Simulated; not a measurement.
## What DFT gives for NaSr$_{4}$B$_{3}$N$_{6}$

```
CELL_PARAMETERS angstrom
-3.85349 3.75956 3.73916
3.82034 -3.76082 3.70728
3.75976 3.66709 -3.74043
ATOMIC_POSITIONS crystal
B 0.00069 0.49347 0.50097
B 0.49834 0.99997 0.49554
B 0.50946 0.50056 0.99630
N 0.00920 0.32671 0.33025
N 0.32374 0.99746 0.32551
N 0.00909 0.68084 0.68056
N 0.67998 0.00493 0.68610
N 0.32516 0.31812 0.99494
N 0.67383 0.67576 0.99242
Na 0.00184 0.99907 0.00157
Sr 0.49911 0.49769 0.49974
Sr 0.50850 0.99778 0.00090
Sr 0.99815 0.00275 0.48980
Sr 0.00530 0.50391 0.99635
```

The numbers come from plane-wave PAW DFT: r2SCAN, no spin polarisation, 500 eV, 4×4×4 (shifted by 0, 0.5, 0 steps) k points, fermi-dirac occupations (width 0.1142 eV). Nothing was relaxed.

- Electronic structure: The gap on the k mesh is 2.76 eV; the mesh may miss the band edges, so the true gap of this level can be smaller.
- Stress: The pressure is 3.3 GPa (compression positive), so with the atoms held at these fractions the cell would first expand; the forces are large, so a full relaxation may end otherwise. The principal stresses 0.1, 4.5, 5.4 GPa differ, so its shape would change too.
- Formation energy: -1.23 eV an atom against the elements' usual phases (free molecules for gases, crystals otherwise, with no correction for O₂ or N₂), so it is bound against them; other compounds may still compete. Relaxing would lower it.
- Band edges: Within 0.7 eV of the edges, the states project mainly on N p (92 %) below the gap and on Sr s (54 %) and N s (15 %) above it.

Origin: a known structure type with other elements, at an estimated volume, so it need not be a known compound. Caveats: an odd or shifted mesh can miss the band edges, so this level's true gap may be smaller; atoms or cell far from equilibrium.

The run behind this (14 atoms in its input) took 1.8 min on one thread (processor not recorded). The program was a development build.
